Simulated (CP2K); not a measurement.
Runs of CP2K 2026.2 on TiMo. Symmetry: Pm-3m, No. 221, cubic system. Conventional cell: a = 3.165 Å, b = 3.165 Å, c = 3.165 Å, α = 90.00°, β = 90.00°, γ = 90.00°. Ti (site symmetry m-3m) has 8 Mo at 2.74 Å as nearest neighbours. Around Mo (site symmetry m-3m) lie 8 Ti at 2.74 Å. The cell was built by a generator and needn't be a form met in nature.

| level | gap on the mesh (eV) | pressure (GPa) |
| --- | --- | --- |
| RPBE | none | 3.9 |
| HLE16 | none | -36.7 |
| PBEsol | none | -5.4 |
| MS2 | none | (a) |
| LDA | none | (b) |
| OLYP | none | -1.9 |

Alike in all rows: task single point; potentials or basis POTENTIAL_UZH Ti GTH-PBE-q12, Mo GTH-PBE-q14; TZVP-MOLOPT-PBE-GTH basis; no spin polarisation; cell as given; k mesh 8 × 8 × 8; smearing fermi-dirac 0.05 eV.

Task: Fill in the values left out.

Result: (a) -1.2; (b) -9.7.

Caveats: the potentials were made for another functional, which shifts forces and pressure; the basis of atomic orbitals isn't converged, which shifts pressures, moduli and gaps; the potentials were made for a functional far from this one (some runs); the cell as given lies far from equilibrium (some runs).

A k mesh can miss the band edges, and the runs leave out spin-orbit coupling on Mo.

A gap of «none» marks a metal or a gap under the smearing width.

Runs at the PBE level aren't shown here.

Wall times with 2 atoms in the input: RPBE single point, 45 s; LDA single point, 45 s; PBEsol single point, 45 s; HLE16 single point, 47 s; OLYP single point, 54 s; MS2 single point, 2.1 min. They ran on one thread of AMD EPYC 9R45 (Zen 5). Launch command: `OMP_NUM_THREADS=1 cp2k.psmp -i timo_scf.inp -o timo_scf.out`. Each time covers all that its run computed. The hosts were shared, so the times are rough.
